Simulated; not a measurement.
Computed with DFT PBE, scalar-relativistic, plane waves, PAW. Settings: cutoff 420 eV, Γ-centred meshes spaced at most about 0.3 Å⁻¹, and about 0.25 Å⁻¹ or finer for metals (2π included), Gaussian smearing. No spin polarisation.

Each guess is relaxed in cell and atoms at zero pressure, on a coarse mesh first where it starts far from rest and then on a converged one. The steps can't lower the symmetry of the start, but it can rise. Energies are static (0 K, no zero-point motion).

Two unrelaxed guesses for Ti2B2Os:

Guess 1.

```
Ti B Os
1.0
     4.50194    0.00000    0.00000
    -2.25097    3.89879    0.00000
     0.00000    0.00000    4.11000
Ti B Os
2 2 1
Direct
  0.66667 0.33333 0.00000
  0.66667 0.33333 0.50000
  0.00000 0.00000 0.25838
  0.00000 0.00000 0.74162
  0.33333 0.66667 0.00000
```

Guess 2.

```
Ti B Os
1.0
     3.46463    0.00000    0.00000
    -1.73232    3.00046    0.00000
     0.00000    0.00000    5.66840
Ti B Os
2 2 1
Cartesian
  0.0000 2.0003 3.5887
  1.7323 1.0001 2.0797
  0.0000 2.0003 1.3502
  1.7323 1.0001 4.3182
  0.0000 0.0000 0.0000
```

Question: Do they relax into the same structure? If not, which is lower?

Answer: No. Guess 2 ends lower, by 0.73 eV/atom. Guess 1: P-6m2 at 14.4 Å³/atom → P-6m2 at 13.0 Å³/atom; Guess 2: P-3m1 at 11.8 Å³/atom → P-3m1 at 12.2 Å³/atom. Counting B atoms around Os and Ti (those within 1.25 times the shortest such distance or 1.15 times the sum of covalent radii, 1.27 where that leaves under three; the shortest distance is added where it exceeds 1.18 times the sum of covalent radii), the end of guess 1 has Ti 6, Os 6 from 2.7 Å and the end of guess 2 has Ti 5, Os 6. The end of guess 1 holds B–B pairs (shortest 1.84 Å); in the end of guess 2 the shortest B–B distance is 2.88 Å. End of guess 1. Conventional cell: a = 3.982 Å, c = 4.725 Å. Around Ti on its first site lie 3 Os at 2.30 Å, 2 Ti at 2.36 Å and 6 B at 2.71 Å; around B lie 1 B at 1.84 Å, 3 Ti at 2.48 Å, 3 Ti at 2.71 Å and 3 Os at 2.71 Å; Os has 3 Ti at 2.30 Å, 6 B at 2.71 Å and 6 Ti at 3.30 Å; 1 more site not described. End of guess 2. Conventional cell: a = 3.828 Å, c = 4.826 Å. Ti is surrounded by 5 B at 2.28–2.43 Å, 3 Os at 2.66 Å and 3 Ti at 2.90 Å; around B lie 5 Ti at 2.28–2.43 Å, 3 Os at 2.40 Å and 3 B at 2.88 Å; around Os lie 6 B at 2.40 Å and 6 Ti at 2.66 Å.

Ends held by symmetry can be saddle points. These runs have no spin–orbit coupling, which can matter for Os.
